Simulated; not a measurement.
Level of theory: DFT PBE, scalar-relativistic, plane waves, PAW. All cells share a 420 eV cutoff and Γ-centred k meshes spaced about 0.3 Å⁻¹ or finer (0.25 for metals, 2π included). No spin polarisation.

All energies are static (0 K, no zero-point motion).

Two relaxed structures of LuAg3Te3:

A.

```
Lu Ag Te
1.0
     5.82723    0.00000    0.00000
    -2.91361    5.04653    0.00000
     0.00000    0.00000    5.94660
Lu Ag Te
1 3 3
Direct
  0.00000 0.00000 0.00000
  0.50000 0.00000 0.50000
  0.00000 0.50000 0.50000
  0.50000 0.50000 0.50000
  0.33333 0.66667 0.00000
  0.66667 0.33333 0.00000
  0.00000 0.00000 0.50000
```

B.

```
Lu Ag Te
1.0
     7.28743    0.00000    0.00000
    -3.64371    6.31110    0.00000
     0.00000    0.00000    4.06463
Lu Ag Te
1 3 3
Direct
  0.66667 0.33333 0.00000
  0.20244 0.79756 0.00000
  0.20244 0.40488 0.00000
  0.59512 0.79756 0.00000
  0.84121 0.15879 0.50000
  0.84121 0.68241 0.50000
  0.31759 0.15879 0.50000
```

Task: Which form is favoured at zero pressure, and by what margin per atom?

Result: A is lower, by 49 meV/atom. A has space group P6/mmm (No. 191), 25.0 Å³/atom and no gap on its mesh; B has space group P-6m2 (No. 187), 26.7 Å³/atom and no gap. Counting Te atoms around Ag and Lu (those within 1.25 times the shortest such distance or 1.15 times the sum of covalent radii; a plus sign parts nearer from farther groups), A has Lu 2+6, Ag 2+4 and B has Lu 6, Ag 4. The denser one is the lower, and pressure would at first widen the difference. In A, around Lu lie 2 Te at 2.97 Å and 6 Te at 3.36 Å; Ag is surrounded by 2 Te at 2.91 Å, 4 Ag at 2.91 Å and 4 Te at 3.42 Å; Te on a site of symmetry -6m2 is surrounded by 3 Lu at 3.36 Å, 3 Te at 3.36 Å and 6 Ag at 3.42 Å; 1 more site not described. In B, Lu has 6 Te at 3.00 Å; around Ag lie 2 Ag at 2.86 Å and 4 Te at 3.09 Å; around Te lie 2 Lu at 3.00 Å and 4 Ag at 3.09 Å. Both come from trial cells of a structure search, whose lowest cell (I4mm, 32.0 Å³/atom) lies 91 meV/atom below the lower of the two.

These runs have no spin–orbit coupling, which can matter for Te. Cells relaxed within their symmetry can be saddle points. Some types were kept out of the candidates beforehand, so the set may lack a known form.

Cost: 3 of the runs behind this (PBE cell relaxation; inputs of 7 atoms) needed 76 s to 12 min of wall time each, on 1 to 4 threads of Arm Neoverse V1. Launch command of the longest: `dft run input.yaml --threads 1 --pin off --max-ram 2560MiB --backend cpu --events-out ev --progress --plain --runs-dir out`. The hosts were shared with other jobs. The program was a development build.
